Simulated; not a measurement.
## Structures of Ca₃Pd: which is lowest?

Plane-wave DFT with scalar-relativistic PAW potentials, cutoff 420 eV, Γ-centred meshes chosen by cell and gap, Gaussian smearing with energies taken to zero width. Every cell was relaxed (cell and atoms) in a run of its own, within the symmetry of its start. Functional: PBE.

Relaxed structures (starts from databases or built by putting these elements on another compound's sites):
A. Fm-3m, 4 atoms in the computed cell, a = 7.746 Å; sites (symmetry × multiplicity) Ca -43m × 8 + m-3m × 4, Pd m-3m × 4; start: built
B. Pm-3m, 4 atoms in the computed cell, a = 4.887 Å; sites (symmetry × multiplicity) Ca 4/mm.m × 3, Pd m-3m × 1; start: built
C. I4/mmm, 4 atoms in the computed cell, a = 4.784 Å, c = 10.305 Å; sites (symmetry × multiplicity) Ca -4m2 × 4 + 4/mmm × 2, Pd 4/mmm × 2; start: built
D. P6_3/m, 8 atoms in the computed cell, a = 8.210 Å, c = 4.421 Å; sites (symmetry × multiplicity) Ca m.. × 6, Pd -6.. × 2; start: built

Task: Rank them by energy. Could pressure change the order?

Result:
| structure | group | E − E(lowest) (meV/atom) | V (Å³/atom) | gap on mesh (eV) |
| --- | --- | --- | --- | --- |
| D | P6_3/m | 0.0 | 32.26 | 0.00 |
| B | Pm-3m | 217 | 29.18 | 0.00 |
| C | I4/mmm | 256 | 29.48 | 0.00 |
| A | Fm-3m | 277 | 29.05 | 0.00 |

D is lowest, 217 meV/atom under B. B is denser by 3.08 Å³/atom, so pressure favours it: ΔE/ΔV, with ΔE in eV and 1 eV/Å³ = 160.2 GPa, gives about 11 GPa for equal enthalpy if both cells were rigid, a rough figure since the two compress differently. Other structures may lie lower than all of these, and vibrations aren't counted.

Run times: 4 timed runs behind this (PBE cell relaxation; inputs of 4 to 8 atoms) needed 15 s to 3.4 min of wall time each, on one thread of Arm Neoverse V2. Launch command: `dft run input.yaml --threads 1 --pin off --max-ram 2560MiB --backend cpu --events-out ev --progress --plain --runs-dir out`. The hosts were shared, and the program was a development build.
